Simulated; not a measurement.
## Ga₂Se₃ at a changed volume: 69Ga NMR of the central transition

Cell: a COD entry, relaxed with PBE at fixed cell and then changed (volume scaled by 0.98, ions relaxed).

Space group Cc (No. 9); a = 6.6153, b = 11.5718, c = 6.6153 Å, β = 108.12°.

```csv
site,Wyckoff,site symmetry,x,y,z
Ga1,4a,1,0.5296,0.2530,0.0048
Ga3,4a,1,0.4996,0.9147,0.0014
Se5,4a,1,0.6384,0.7348,0.8951
Se7,4a,1,0.6752,0.0787,0.8888
Se9,4a,1,0.1274,0.9214,0.8575
```

One atom of each set is listed; the run and its k-mesh use a cell of 10 atoms with edges of 6.66, 6.66, 6.62 Å.

Computed with an electronic-structure code: DFT, PBE, plane waves and PAW, scalar-relativistic, 420 eV cutoff, Γ-centred 8×8×7 k-points, Fermi–Dirac smearing 0.02 eV.

69Ga has I = 3/2 and Q = 171.0 mb (Pyykkö 2018); at 28.2 T its Larmor frequency is ν₀ = 289.0 MHz. Only the quadrupole interaction is simulated: positions count from each site's isotropic chemical shift, and shift anisotropy, dipolar and J coupling are left out.

Simulated pattern of one Ga site (static powder, Gaussian broadening 10 kHz):

(offset (kHz), height): (-163.8, 0), (-155.5, 6), (-147.2, 38), (-138.8, 58), (-130.5, 64), (-122.1, 73), (-113.8, 90), (-105.5, 100), (-97.1, 79), (-88.8, 66), (-80.5, 60), (-72.1, 56), (-63.8, 53), (-55.4, 51), (-47.1, 49), (-38.8, 48), (-30.4, 47), (-22.1, 47), (-13.8, 47), (-5.4, 46), (2.9, 40), (11.3, 38), (19.6, 40), (27.9, 43), (36.3, 47), (44.6, 53), (52.9, 66), (61.3, 92), (69.6, 83), (78.0, 43), (86.3, 7), (94.6, 0)

(1) Which |C_Q| and η does the pattern imply?

Results:

(1) The pattern spans 230 kHz before broadening and its centre of gravity is at -38.9 kHz, which fixes P_Q; the places of the horns and steps fix η. That gives P_Q = 21.2 MHz, |C_Q| = 21.1 MHz and η = 0.16, the values that the calculation gives site Ga3 (4 Se at 2.35–2.46 Å). The other sites have |C_Q| = 18.4 MHz. The sign of C_Q can't be read from the pattern.

At Ga3 V_zz points along its shortest bond, to Se (within 4°).

Timing: the run behind this (10 atoms in its input) took 95 s of wall time on 4 threads of AMD EPYC 9R14 (Zen 4), with a peak memory of 2.5 GiB. The command was `dft run input.yaml --threads 4 --pin off --max-ram 8192MiB --backend cpu --events-out ev --progress --plain --runs-dir out`. The host was shared, so the time is rough. The program was a development build.
